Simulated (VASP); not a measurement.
# SrTe (Fm-3m) in VASP: a series of runs

One crystal, SrTe, is run at these levels: HSE06; tasks: single point.

All numbers are computed with VASP 6.6.1; they aren't measurements. Logs are shortened: lines on timing, memory, paths and dates and some standing lists are left out, and cuts for length are marked.

## 1. The cell of the first run

It takes space group Fm-3m (No. 225, cubic). The conventional cell has a = 6.888 Å, b = 6.888 Å, c = 6.888 Å, α = 90.00°, β = 90.00°, γ = 90.00°. Sr (site symmetry m-3m) is surrounded by 6 Te at 3.44 Å. Te (site symmetry m-3m) is surrounded by 6 Sr at 3.44 Å.

The cell was built by a generator and needn't be a form met in nature.

## 2. Single point, HSE06 (hydrostatic strain +2.7%)

Contents of POSCAR:

```
SrTe
1.0
    0.0000000000      3.4439532287      3.4439532287
    3.4439532287      0.0000000000      3.4439532287
    3.4439532287      3.4439532287      0.0000000000
Sr Te
1 1
Direct
    0.0000000000      0.0000000000      0.0000000000
    0.5000000000      0.5000000000      0.5000000000
```

Contents of INCAR.step1:

```
ALGO = Normal
EDIFF = 1E-5
ENCUT = 520
GGA = PE
ISIF = 2
ISMEAR = 0
LASPH = True
LREAL = False
LWAVE = True
NBANDS = 15
NELM = 60
PREC = Accurate
SIGMA = 0.01
```

Contents of INCAR.step2:

```
ALGO = Normal
EDIFF = 1E-7
ENCUT = 520
GGA = PE
HFSCREEN = 0.2079
ISIF = 2
ISMEAR = 0
ISTART = 1
LASPH = True
LCHARG = True
LELF = True
LHFCALC = True
LREAL = False
LVHAR = True
LWAVE = False
NBANDS = 15
NELM = 60
PREC = Accurate
PRECFOCK = Normal
SIGMA = 0.01
```

Contents of KPOINTS:

```
k-points
0
Gamma
  4 4 4
```

Potentials or basis: VASP PAW PBE potentials, release 64 (Sr_sv, Te).

Run with:

```sh
cat potpaw_PBE.64/Sr_sv/POTCAR potpaw_PBE.64/Te/POTCAR > POTCAR
cp INCAR.step1 INCAR
mpirun -np 1 vasp_std > vasp.out
cp INCAR.step2 INCAR
mpirun -np 1 vasp_std > vasp.out
```

OUTCAR:

```text
EDIFF = 1E-7
   ENCUT = 520
   GGA = PE
   HFSCREEN = 0.2079
   ISIF = 2
   ISMEAR = 0
   ISTART = 1
   LASPH = True
   LHFCALC = True
   LREAL = False
   NELM = 60
   PREC = Accurate
   PRECFOCK = Normal

 ion  position               nearest neighbor table
   1  0.000  0.000  0.000-   2 3.44   2 3.44   2 3.44   2 3.44   2 3.44   2 3.44
   2  0.500  0.500  0.500-   1 3.44   1 3.44   1 3.44   1 3.44   1 3.44   1 3.44

  LATTYP: Found a face centered cubic cell.
 ALAT       =     6.8879064574

  Lattice vectors:

 A1 = (   0.0000000000,   3.4439532287,   3.4439532287)
 A2 = (   3.4439532287,   0.0000000000,   3.4439532287)
 A3 = (   3.4439532287,   3.4439532287,   0.0000000000)

Analysis of symmetry for initial positions (statically):
=====================================================================
 Subroutine PRICEL returns:
 Original cell was already a primitive cell.

 Routine SETGRP: Setting up the symmetry group for a
 face centered cubic supercell.

 Subroutine GETGRP returns: Found 48 space group operations
 (whereof 48 operations were pure point group operations)
 out of a pool of 48 trial point group operations.

The static configuration has the point symmetry O_h .

Analysis of symmetry for dynamics (positions and initial velocities):
=====================================================================
 Subroutine PRICEL returns:
 Original cell was already a primitive cell.

 Routine SETGRP: Setting up the symmetry group for a
 face centered cubic supercell.

 Subroutine GETGRP returns: Found 48 space group operations
 (whereof 48 operations were pure point group operations)
 out of a pool of 48 trial point group operations.

The dynamic configuration has the point symmetry O_h .

 Subroutine INISYM returns: Found 48 space group operations
 (whereof 48 operations are pure point group operations),
 and found     1 'primitive' translations

----------------------------------------------------------------------------------------

                                     Primitive cell

  volume of cell :      81.6962

  direct lattice vectors                    reciprocal lattice vectors
     0.000000000  3.443953229  3.443953229    -0.145181995  0.145181995  0.145181995
     3.443953229  0.000000000  3.443953229     0.145181995 -0.145181995  0.145181995
     3.443953229  3.443953229  0.000000000     0.145181995  0.145181995 -0.145181995

  length of vectors
     4.870485364  4.870485364  4.870485364     0.251462591  0.251462591  0.251462591

  position of ions in fractional coordinates (direct lattice)
     0.000000000  0.000000000  0.000000000
     0.500000000  0.500000000  0.500000000

  ion indices of the primitive-cell ions
   primitive index   ion index
                 1           1
                 2           2

----------------------------------------------------------------------------------------

 KPOINTS: k-points

Automatic generation of k-mesh.
 Grid dimensions read from file:
 generate k-points for:    4    4    4

 Generating k-lattice:

  Cartesian coordinates                     Fractional coordinates (reciprocal lattice)
    -0.036295499  0.036295499  0.036295499     0.250000000  0.000000000  0.000000000
     0.036295499 -0.036295499  0.036295499     0.000000000  0.250000000  0.000000000
     0.036295499  0.036295499 -0.036295499     0.000000000  0.000000000  0.250000000

  Length of vectors
     0.062865648  0.062865648  0.062865648

  Shift w.r.t. Gamma in fractional coordinates (k-lattice)
     0.000000000  0.000000000  0.000000000

 Subroutine IBZKPT returns following result:
 ===========================================

 Found      8 irreducible k-points:

 Following reciprocal coordinates:
            Coordinates               Weight
  0.000000  0.000000  0.000000      1.000000
  0.250000  0.000000  0.000000      8.000000
  0.500000  0.000000  0.000000      4.000000
  0.250000  0.250000  0.000000      6.000000
  0.500000  0.250000  0.000000     24.000000
 -0.250000  0.250000  0.000000     12.000000
  0.500000  0.500000  0.000000      3.000000
 -0.250000  0.500000  0.250000      6.000000
   k-points           NKPTS =      8   k-points in BZ     NKDIM =     64   number of bands    NBANDS=     15
   number of dos      NEDOS =    301   number of ions     NIONS =      2
   total plane-waves  NPLWV =  46656
   dimension x,y,z NGX =    36 NGY =   36 NGZ =   36
   dimension x,y,z NGXF=    72 NGYF=   72 NGZF=   72
   ions per type =               1   1
   NGX,Y,Z   is equivalent  to a cutoff of  12.29, 12.29, 12.29 a.u.
   NGXF,Y,Z  is equivalent  to a cutoff of  24.58, 24.58, 24.58 a.u.
 SYSTEM =  unknown system
   PREC   = accura    normal or accurate (medium, high low for compatibility)
   ISTART =      1    job   : 0-new  1-cont  2-samecut
   ICHARG =      0    charge: 1-file 2-atom 10-const
   ISPIN  =      1    spin polarized calculation?
   LNONCOLLINEAR =      F non collinear calculations
   LSORBIT =      F    spin-orbit coupling
   LASPH  =      T    aspherical Exc in radial PAW
   ENCUT  =  520.0 eV  38.22 Ry    6.18 a.u.   9.06  9.06  9.06*2*pi/ulx,y,z
   NELM   =     60;   NELMIN=  2; NELMDL=  0     # of ELM steps
   EDIFF  = 0.1E-06   stopping-criterion for ELM
   LREAL  =      F    real-space projection
   EDIFFG = 0.1E-05   stopping-criterion for IOM
   NSW    =      0    number of steps for IOM
   IBRION =     -1    ionic relax: 0-MD 1-quasi-New 2-CG
   NFREE  =      0    steps in history (QN), initial steepest desc. (CG)
   ISIF   =      2    stress and relaxation
   ISYM   =      3    0-nonsym 1-usesym 2-fastsym
   POTIM  = 0.5000    time-step for ionic-motion
   TEBEG  =    0.0;   TEEND  =   0.0 temperature during run
   PSTRESS=    0.0 pullay stress
   NELECT =      16.0000    total number of electrons
   NUPDOWN=      -1.0000    fix difference up-down
   EMIN   =  10.00;   EMAX   =-10.00  energy-range for DOS
   EFERMI =   0.00;   METHOD = LEGACY
   ISMEAR =     0;   SIGMA  =   0.01  broadening in eV -4-tet -1-fermi 0-gaus
   EFERMI_NEDOS =   21; number of points for ismear=-14 and -15
   IALGO  =     38    algorithm
   IMIX   =      1    mixing-type and parameters
     AMIX     =   0.40;   BMIX     =  1.00
     AMIX_MAG =   1.60;   BMIX_MAG =  1.00
  volume/ion in A,a.u.               =      40.85       275.66
  Fermi-wavevector in a.u.,A,eV,Ry     =   0.950709  1.796579 12.297592  0.903848
  Thomas-Fermi vector in A             =   2.079111
   LORBIT       =      0    0 simple, 1 ext, 2 COOP (PROOUT), +10 PAW based schemes
   GGA     = PE    functional components
   LHFCALC =     T    Hartree Fock is set to
   PRECFOCK=normal    Normal, Fast or Accurate (Low or Medium for compatibility)
   ENCUT4O =  -1.0   cutoff for four orbital integrals eV
   NKREDX  =     1    reduce k-point grid by
   NKREDY  =     1    reduce k-point grid by
   NKREDZ  =     1    reduce k-point grid by
   AEXX    =    0.2500 exact exchange contribution
   HFSCREEN=    0.2079 screening length (either q_TF or 0.3 A-1)
   HFSCREENC=   0.2079 screening length for correlation (either q_TF or 0.3 A-1)
   ENCUTFOCK=  -1.0 apply spherical cutoff to Coloumb kernel
   IVDW    =     0    specifies the selected vdW correction
   LEPSILON=     F    determine dielectric tensor
   LRPA    =     F    only Hartree local field effects (RPA)
 non-spin polarized calculation
 Gauss-broadening in eV      SIGMA  =   0.01
  energy-cutoff  :      520.00
  volume of cell :       81.70
 maximum number of plane-waves:      2229
  NGX = 28; NGY = 28; NGZ = 28

 number of electron      16.0000000 magnetization

 Free energy of the ion-electron system (eV)
  ---------------------------------------------------
  ext. energy  EPLUGINS =         0.00000000
  ---------------------------------------------------
  free energy    TOTEN  =        -9.40419102 eV

  energy without entropy =       -9.40419102  energy(sigma->0) =       -9.40419102

 E-fermi :   1.7353     XC(G=0):  -6.8147

 val. band max:        1.6598326737   @ k =   0.0000   0.0000   0.0000
 cond. band min:       4.3401204025   @ k =   0.5000   0.5000   0.0000
 fundamental gap:      2.6802877288
 Fermi energy:         1.7353168975

 k-point     1 :       0.0000    0.0000    0.0000
  band No.  band energies     occupation
      1     -35.7955      2.00000
      2     -16.4800      2.00000
      3     -16.4800      2.00000
      4     -16.4800      2.00000
      5      -8.9029      2.00000
      6       1.6598      2.00000
      7       1.6598      2.00000
      8       1.6598      2.00000
      9       4.8293      0.00000
     10       5.9037      0.00000
     11       5.9037      0.00000
     12       5.9037      0.00000
     13       6.4910      0.00000
     14       6.4910      0.00000
     15       9.9985      0.00000

 k-point     2 :       0.2500    0.0000    0.0000
  band No.  band energies     occupation
      1     -35.7942      2.00000
      2     -16.5248      2.00000
      3     -16.4814      2.00000
      4     -16.4814      2.00000
      5      -8.6441      2.00000
      6       0.0196      2.00000
      7       1.1109      2.00000
      8       1.1109      2.00000
      9       5.6281      0.00000
     10       6.6165      0.00000
     11       6.6165      0.00000
     12       7.2587      0.00000
     13       7.7880      0.00000
     14       7.7880      0.00000
     15      10.6096      0.00000

 k-point     3 :       0.5000    0.0000    0.0000
  band No.  band energies     occupation
      1     -35.7928      2.00000
      2     -16.5685      2.00000
      3     -16.4829      2.00000
      4     -16.4829      2.00000
      5      -8.3580      2.00000
      6      -1.0491      2.00000
      7       0.6954      2.00000
      8       0.6954      2.00000
      9       6.1334      0.00000
     10       7.6974      0.00000
     11       7.9492      0.00000
     12       7.9492      0.00000
     13       8.9574      0.00000
     14       8.9574      0.00000
     15      10.2081      0.00000

 k-point     4 :       0.2500    0.2500    0.0000
  band No.  band energies     occupation
      1     -35.7937      2.00000
      2     -16.5154      2.00000
      3     -16.4925      2.00000
      4     -16.4925      2.00000
      5      -8.6241      2.00000
      6      -0.0693      2.00000
      7       1.1889      2.00000
      8       1.1889      2.00000
      9       4.9540      0.00000
     10       6.0346      0.00000
     11       6.8872      0.00000
     12       7.5893      0.00000
     13       7.5893      0.00000
     14       9.2813      0.00000
     15      10.3678      0.00000

 k-point     5 :       0.5000    0.2500    0.0000
  band No.  band energies     occupation
      1     -35.7923      2.00000
      2     -16.5453      2.00000
      3     -16.5046      2.00000
      4     -16.4942      2.00000
      5      -8.4188      2.00000
      6      -0.4822      2.00000
      7       0.4022      2.00000
      8       0.8017      2.00000
      9       5.4745      0.00000
     10       7.5800      0.00000
     11       7.6814      0.00000
     12       8.0313      0.00000
     13       8.2933      0.00000
     14       8.4704      0.00000
     15      10.1463      0.00000

 k-point     6 :      -0.2500    0.2500    0.0000
  band No.  band energies     occupation
      1     -35.7928      2.00000
      2     -16.5406      2.00000
      3     -16.5079      2.00000
      4     -16.4831      2.00000
      5      -8.4376      2.00000
      6      -0.5233      2.00000
      7       0.5233      2.00000
      8       0.7397      2.00000
      9       6.7457      0.00000
     10       6.9053      0.00000
     11       7.1100      0.00000
     12       7.3029      0.00000
     13       8.1436      0.00000
     14      10.1187      0.00000
     15      10.2019      0.00000

 k-point     7 :       0.5000    0.5000    0.0000
  band No.  band energies     occupation
      1     -35.7918      2.00000
      2     -16.5425      2.00000
      3     -16.5054      2.00000
      4     -16.5054      2.00000
      5      -8.4773      2.00000
      6      -0.3139      2.00000
      7       0.9163      2.00000
      8       0.9163      2.00000
      9       4.3401      0.00000
     10       6.0549      0.00000
     11       7.3805      0.00000
     12       8.4439      0.00000
     13       8.7204      0.00000
     14       8.7204      0.00000
     15      10.7592      0.00000

 k-point     8 :      -0.2500    0.5000    0.2500
  band No.  band energies     occupation
      1     -35.7918      2.00000
      2     -16.5237      2.00000
      3     -16.5237      2.00000
      4     -16.5092      2.00000
      5      -8.4009      2.00000
      6       0.1318      2.00000
      7       0.1318      2.00000
      8       0.2521      2.00000
      9       6.4635      0.00000
     10       6.4635      0.00000
     11       6.7905      0.00000
     12       8.1102      0.00000
     13       8.7318      0.00000
     14       9.7002      0.00000
     15      10.4626      0.00000

------------------------ aborting loop because EDIFF is reached ----------------------------------------

  FORCE on cell =-STRESS in cart. coord.  units (eV):
  Direction    XX          YY          ZZ          XY          YZ          ZX
  --------------------------------------------------------------------------------------
  -------------------------------------------------------------------------------------
  Total       -1.2357619     -1.2357619     -1.2357619      0.0000000      0.0000000     -0.0000000
  in kB      -24.2350345    -24.2350345    -24.2350345      0.0000000      0.0000000     -0.0000000
  external PRESSURE =     -24.2350345 kB  Pullay stress =       0.0000000 kB

 VOLUME and BASIS-vectors are now :
 -----------------------------------------------------------------------------
  energy-cutoff  :      520.00
  volume of cell :       81.70
      direct lattice vectors                 reciprocal lattice vectors
     0.000000000  3.443953229  3.443953229    -0.145181995  0.145181995  0.145181995
     3.443953229  0.000000000  3.443953229     0.145181995 -0.145181995  0.145181995
     3.443953229  3.443953229  0.000000000     0.145181995  0.145181995 -0.145181995

 POSITION                                       TOTAL-FORCE (eV/Angst)
 -----------------------------------------------------------------------------------
      0.00000      0.00000      0.00000         0.000000      0.000000      0.000000
      3.44395      3.44395      3.44395        -0.000000     -0.000000     -0.000000
 -----------------------------------------------------------------------------------
    total drift:                                0.000002      0.000002      0.000002

  FREE ENERGIE OF THE ION-ELECTRON SYSTEM (eV)
  ---------------------------------------------------
  free  energy   TOTEN  =        -9.4041910180 eV

  energy  without entropy=       -9.4041910180  energy(sigma->0) =       -9.40419102
```

Run time: 26 min. Hardware: 1 thread of AMD EPYC 7R43 (Zen 3), shared host; peak memory 0.28 GiB.

What came out:

```
Free energy            : -9.4042 eV
Pressure               : -2.4 GPa
Band gap on the k mesh : 2.68 eV, indirect (least direct gap 3.17 eV)
```

Caveat: the PAW data sets were made with another functional, which shifts forces and pressure a little; spin-orbit coupling is left out, which moves the levels of the heavy elements.

## 3. Single point, HSE06 (biaxial_xy strain +4.1%)

Contents of POSCAR:

```
SrTe
1.0
    0.0000000000      3.4895507403      3.3527582055
    3.4895507403      0.0000000000      3.3527582055
    3.4895507403      3.4895507403      0.0000000000
Sr Te
1 1
Direct
    0.0000000000      0.0000000000      0.0000000000
    0.5000000000      0.5000000000      0.5000000000
```

Contents of INCAR.step1:

```
PREC = Accurate
ENCUT = 520
EDIFF = 1E-5
ISMEAR = 0
SIGMA = 0.01
LREAL = F
LASPH = T
NELM = 100
ALGO = Normal
ISIF = 2
LWAVE = T
LCHARG = F
GGA = PE
NBANDS = 15
```

Contents of INCAR.step2:

```
PREC = Accurate
ENCUT = 520
EDIFF = 1E-7
ISMEAR = 0
SIGMA = 0.01
LREAL = F
LASPH = T
NELM = 100
ALGO = Normal
ISIF = 2
LWAVE = F
LCHARG = F
GGA = PE
LHFCALC = T
HFSCREEN = 0.2079
PRECFOCK = Normal
ISTART = 1
NBANDS = 15
```

Contents of KPOINTS:

```
regular mesh
0
Gamma
  4 4 4
```

Potentials or basis: VASP PAW PBE potentials, release 64 (Sr_sv, Te).

Run with:

```sh
cat potpaw_PBE.64/Sr_sv/POTCAR potpaw_PBE.64/Te/POTCAR > POTCAR
cp INCAR.step1 INCAR
mpirun -np 1 vasp_std > vasp.out
cp INCAR.step2 INCAR
mpirun -np 1 vasp_std > vasp.out
```

Run time: 33 min. Hardware: 1 thread of AMD EPYC 7R43 (Zen 3), shared host; peak memory 0.29 GiB.

Results (log left out):

```
Free energy            : -9.3923 eV
Pressure               : -2.3 GPa
Band gap on the k mesh : 2.67 eV, indirect (least direct gap 3.14 eV)
```

Stress tensor (GPa, compression positive):
```
-2.93  0.00  0.00
 0.00 -2.93  0.00
 0.00  0.00 -1.02
```

Levels at points of the mesh, in eV from the valence-band top:
| k point | band 6 | band 7 | band 8 | band 9 | band 10 | band 11 |
| --- | --- | --- | --- | --- | --- | --- |
| (0.00, 0.00, 0.00) | 0.00 | 0.00 | 0.00 | 3.14 | 4.16 | 4.16 |
| (0.50, 0.00, 0.00) | -2.72 | -0.98 | -0.97 | 4.47 | 6.04 | 6.26 |
| (0.50, 0.50, 0.00) | -1.91 | -0.82 | -0.82 | 2.67 | 4.38 | 5.79 |
| (0.50, 0.00, 0.50) | -2.00 | -0.75 | -0.66 | 2.69 | 4.41 | 5.70 |

Caveat: the PAW data sets were made with another functional, which shifts forces and pressure a little; spin-orbit coupling is left out, which moves the levels of the heavy elements. A k mesh can miss the band edges.
